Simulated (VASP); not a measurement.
Crystal: BAs.

```
CELL_PARAMETERS angstrom
3.56099 0.00000 0.00000
-1.78049 3.08391 0.00000
0.00000 0.00000 5.57518
ATOMIC_POSITIONS crystal
B 0.33333 0.66667 0.99881
B 0.66667 0.33333 0.49881
As 0.33333 0.66667 0.37619
As 0.66667 0.33333 0.87619
```

The cell was built by a generator and needn't be a form met in nature.

The cell isn't the ideal one: biaxial_xy strain +5.8%.

Program: VASP 6.6.1. Alike in all runs: task single point; potentials or basis VASP PAW PBE potentials, release 64 (B, As); no spin polarisation; cell biaxial_xy strain +5.8%; cutoff (eV) 520.

Order these runs on this cell by their band gap on the k mesh, lowest first.
A. level PBE; k mesh 12 × 12 × 6; smearing fermi-dirac 0.02 eV
B. level HSE06; k mesh 6 × 6 × 4; smearing gaussian 0.01 eV; exchange at q = 0 truncated; grid for exact exchange (PRECFOCK) Normal; screening parameter 0.2079 1/A
C. level r2SCAN; k mesh 12 × 12 × 6; smearing gaussian 0.01 eV

A (0.89 eV), C (1.06 eV), B (1.52 eV).

A k mesh can miss the band edges.

Wall times with 4 atoms in the input: PBE single point, 30 s; r2SCAN single point, 2.4 min; HSE06 single point, 19 min. They ran on one MPI rank of Intel Xeon 6975P-C (Granite Rapids). The times give a sense of scale, and aren't a controlled comparison. The hosts were shared with other jobs.
